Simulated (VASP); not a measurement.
Wanted: the native input for a VASP 6.6.1 run.

```
Task                   : single point
Functional             : RPBE
Potentials or basis    : VASP PAW PBE potentials, release 64 (C, O, H)
Cutoff                 : 400 eV
k mesh                 : 1 × 1 × 1
Occupations            : gaussian, width 0.01 eV
Spin                   : no spin polarisation
Further INCAR settings : ALGO = Fast; EDIFF = 1e-07; ISYM = 0
```

The structure of C3OH6 lies in POSCAR:

```
H6C3O                                   
1.0
   14.3281610006      0.0000000000      0.0000000000
    0.0000000000     14.8281610006      0.0000000000
    0.0000000000      0.0000000000     15.3281610006
  C               O               H             
     3     1     6
Selective dynamics
Direct
     0.5336038674999983    0.5511857035999981    0.4401811724999973   F   F   F
     0.4676026213551937    0.4900071941904225    0.4880645014827892   T   T   T
     0.4829730690500818    0.4641491386446549    0.5794881314940677   T   T   T
     0.5014658895330256    0.4007983867594122    0.5100090481204126   T   T   T
     0.6048964940522712    0.5439356887832869    0.4656414357616484   T   T   T
     0.5119077949370447    0.6219858321257169    0.4479270722851205   T   T   T
     0.5344360673199635    0.5359898319409320    0.3699452366633877   T   T   T
     0.3953063140358627    0.4897047024303381    0.4644024592933252   T   T   T
     0.4236278571968752    0.4474317000186566    0.6214301280971088   T   T   T
     0.5451672628265078    0.4894673575197621    0.6130864236982811   T   T   T
```

The input as run:

INCAR

```
  PREC = Accurate
  ENCUT = 400
  EDIFF = 1E-7
  ISMEAR = 0
  SIGMA = 0.01
  LREAL = False
  LASPH = True
  NELM = 60
  ALGO = Fast
  ISIF = 2
  LWAVE = False
  LCHARG = False
  GGA = RP
  ISYM = 0
```

KPOINTS

```
regular mesh
0
Gamma
  1 1 1
```

Potentials or basis: VASP PAW PBE potentials, release 64 (C, O, H).

Run with:

```console
$ cat potpaw_PBE.64/C/POTCAR potpaw_PBE.64/O/POTCAR potpaw_PBE.64/H/POTCAR > POTCAR
$ mpirun -np 4 vasp_gam > vasp.out
```

It gave:

```yaml
Largest_force: 0.357 eV/Å
Gap_between_the_frontier_levels: 5.52 eV
```

Caveat: the PAW data sets were made with another functional, which shifts forces and pressure a little.

It took 100 s on 4 MPI ranks on Intel(R) Xeon(R) Platinum 8488C (Sapphire Rapids) (shared host), peak memory 0.61 GiB a rank.
